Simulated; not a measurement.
A relaxation computed with an electronic-structure code, from input to last step.

```yaml
crystal:
  lattice:
    - [5.1903438359, 0.0, 0.0]
    - [-2.595171918, 4.4949696163, 0.0]
    - [0.0, 0.0, 3.7221194914]
  atoms:
    - { symbol: Sb, position: [0.0, 0.0, 0.0] }
    - { symbol: Bi, position: [0.3333333333, 0.6666666667, 0.4783] }
    - { symbol: Bi, position: [0.6666666667, 0.3333333333, 0.5217] }
basis:
  ecutwfc: 420
kpoints:
  mp_grid: { grid: [6, 6, 6] }
hamiltonian:
  xc: pbe
scf:
  occupations: { method: gaussian, width: 0.1 }
  lower_state_search: "off"
output:
  forces: true
  stress: true
  eigenvalues: true
relax:
  adjacent_minimum: "off"
  f_tol: 0.04
  max_steps: 70
  cell: { stress_tol: 0.4 }
```

```bash
dft run input.yaml --threads 1 --pin off --max-ram 2560MiB --backend cpu --events-out ev --progress --plain --runs-dir out
```

These are results of an electronic-structure code, DFT PBE, scalar-relativistic, plane waves, PAW, not measurements.

Of 9 frames 9 are shown, positions in Å and forces in eV/Å; the SCF threshold varies from step to step. Steps run on the plane waves of an earlier cell, with a Pulay correction in the pressure. The basis is chosen afresh for the last frame, the zero of the energies, and at times for earlier ones too; energy and pressure step there, also at an unchanged geometry.

```xyz
3
Lattice="5.1903 0.0000 0.0000 -2.5952 4.4950 0.0000 0.0000 0.0000 3.7221" Properties=species:S:1:pos:R:3:forces:R:3 pbc="T T T" step=1 free_energy_over_end_meV_per_atom=211.36 pressure_GPa=6.07
Sb    0.0000    0.0000    0.0000    0.0000    0.0000    0.0000
Bi    0.0000    2.9966    1.7803    0.0000    0.0000   -0.1199
Bi    2.5952    1.4983    1.9418    0.0000    0.0000    0.1199
3
Lattice="5.4451 0.0000 0.0000 -2.7225 4.7156 0.0000 0.0000 0.0000 3.7050" Properties=species:S:1:pos:R:3:forces:R:3 pbc="T T T" step=2 free_energy_over_end_meV_per_atom=122.94 pressure_GPa=-0.45
Sb    0.0000    0.0000    0.0000    0.0000    0.0000    0.0000
Bi    0.0000    3.1437    1.7483    0.0000    0.0000   -0.0543
Bi    2.7225    1.5719    1.9566    0.0000    0.0000    0.0543
3
Lattice="5.5693 0.0000 0.0000 -2.7847 4.8232 0.0000 0.0000 0.0000 3.5238" Properties=species:S:1:pos:R:3:forces:R:3 pbc="T T T" step=3 free_energy_over_end_meV_per_atom=63.83 pressure_GPa=-1.33
Sb    0.0000    0.0000    0.0000    0.0000    0.0000    0.0000
Bi    0.0000    3.2155    1.6428    0.0000    0.0000   -0.0747
Bi    2.7847    1.6077    1.8811    0.0000    0.0000    0.0747
3
Lattice="5.6344 0.0000 0.0000 -2.8172 4.8796 0.0000 0.0000 0.0000 3.3392" Properties=species:S:1:pos:R:3:forces:R:3 pbc="T T T" step=4 free_energy_over_end_meV_per_atom=26.52 pressure_GPa=-0.13
Sb    0.0000    0.0000    0.0000    0.0000    0.0000    0.0000
Bi    0.0000    3.2530    1.5313    0.0000    0.0000   -0.0684
Bi    2.8172    1.6265    1.8079    0.0000    0.0000    0.0684
3
Lattice="5.6829 0.0000 0.0000 -2.8415 4.9216 0.0000 0.0000 0.0000 3.2675" Properties=species:S:1:pos:R:3:forces:R:3 pbc="T T T" step=5 free_energy_over_end_meV_per_atom=14.11 pressure_GPa=-0.11
Sb    0.0000    0.0000    0.0000    0.0000    0.0000    0.0000
Bi    0.0000    3.2811    1.3815    0.0000    0.0000   -0.0709
Bi    2.8415    1.6405    1.8860    0.0000    0.0000    0.0709
3
Lattice="5.6984 0.0000 0.0000 -2.8492 4.9350 0.0000 0.0000 0.0000 3.2502" Properties=species:S:1:pos:R:3:forces:R:3 pbc="T T T" step=6 free_energy_over_end_meV_per_atom=8.87 pressure_GPa=-0.42
Sb    0.0000    0.0000    0.0000    0.0000    0.0000    0.0000
Bi    0.0000    3.2900    1.2001    0.0000    0.0000   -0.0632
Bi    2.8492    1.6450    2.0501    0.0000    0.0000    0.0632
3
Lattice="5.6714 0.0000 0.0000 -2.8357 4.9116 0.0000 0.0000 0.0000 3.2722" Properties=species:S:1:pos:R:3:forces:R:3 pbc="T T T" step=7 free_energy_over_end_meV_per_atom=1.64 pressure_GPa=-0.47
Sb    0.0000    0.0000    0.0000    0.0000    0.0000    0.0000
Bi    0.0000    3.2744    1.0366    0.0000    0.0000   -0.0030
Bi    2.8357    1.6372    2.2356    0.0000    0.0000    0.0030
3
Lattice="5.6282 0.0000 0.0000 -2.8141 4.8742 0.0000 0.0000 0.0000 3.2938" Properties=species:S:1:pos:R:3:forces:R:3 pbc="T T T" step=8 free_energy_over_end_meV_per_atom=0.54 pressure_GPa=0.02
Sb    0.0000    0.0000    0.0000    0.0000    0.0000    0.0000
Bi    0.0000    3.2494    1.0372    0.0000    0.0000    0.0017
Bi    2.8141    1.6247    2.2565    0.0000    0.0000   -0.0017
3
Lattice="5.6282 0.0000 0.0000 -2.8141 4.8742 0.0000 0.0000 0.0000 3.2938" Properties=species:S:1:pos:R:3:forces:R:3 pbc="T T T" step=9 free_energy_over_end_meV_per_atom=0.00 pressure_GPa=0.05
Sb    0.0000    0.0000    0.0000    0.0000    0.0000    0.0000
Bi    0.0000    3.2494    1.0372    0.0000    0.0000    0.0018
Bi    2.8141    1.6247    2.2565    0.0000    0.0000   -0.0018
```

The start puts this composition into another compound's structure type, which needn't suit it. At the end the space group is P-3m1 (tolerance 0.05 Å).

It took 23 s on 1 thread of Intel(R) Xeon(R) 6975P-C (Granite Rapids), with other jobs on the host, peak memory 0.46 GiB.

The k mesh is coarse. Spin–orbit coupling is left out, which can shift energies with elements as heavy as these.